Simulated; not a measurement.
PdS2 as a 1T monolayer was relaxed with 5 functionals, cell and atoms free, the symmetry of the start kept (meshes: PBE 12×12×1, r2SCAN 12×12×1, PBEsol 12×12×1, LDA 12×12×1, HSE06 6×6×1). The calculation is spin-unpolarised, and the structure need not be a phase that has been made.

The LDA result:
```yaml
crystal:
  lattice:
    - [3.47762, 0.00000, 0.00000]
    - [-1.73881, 3.01171, 0.00000]
    - [0.00000, 0.00000, 29.74127]
  atoms:
    - { symbol: Pd, position: [0.00000, 0.00000, 0.30261] }
    - { symbol: S, position: [0.33333, 0.66667, 0.34375] }
    - { symbol: S, position: [0.66667, 0.33333, 0.26147] }
```
Periodic in the plane only; c spans the vacuum.

In-plane lattice: a = 3.478 Å, b = 3.478 Å, γ = 120.0°; thickness between the outer nuclei 2.45 Å. Pd has 6 S at 2.35 Å; S has 3 Pd at 2.35 Å.

Question: How does the cell change with HSE06?

Answer: a = 3.498 Å; the area differs by +1.2 % from LDA's. Pd is surrounded by 6 S at 2.37 Å; S is surrounded by 3 Pd at 2.37 Å.

Question: What lattice does PBEsol give?

Answer: a = 3.505 Å; the area differs by +1.6 % from LDA's. Pd is surrounded by 6 S at 2.37 Å; S is surrounded by 3 Pd at 2.37 Å.

Question: Held at the r2SCAN cell, what mean stress do LDA and PBE find, and does its sign point to their own minimum?

Answer: Yes. LDA -2.79 N/m, and its relaxed area is -2.0 % from r2SCAN's; PBE +1.24 N/m, and its relaxed area is +2.2 % from r2SCAN's. Compression counts positive, so a positive stress asks for a larger cell.

Time and hardware: 7 timed runs behind this (inputs of 3 atoms) took 4 to 71 s of wall time each (median 21 s), on 2 threads of AMD EPYC 7R13 (Zen 3), plus one NVIDIA H100 GPU for 5 of the runs. Among them: LDA single point, 4 s on 2 threads; HSE06 relaxation, 71 s on one NVIDIA H100 GPU, with 2 threads. Each time covers all that its run computed. The hosts were shared, so the times are rough. The program was a development build.
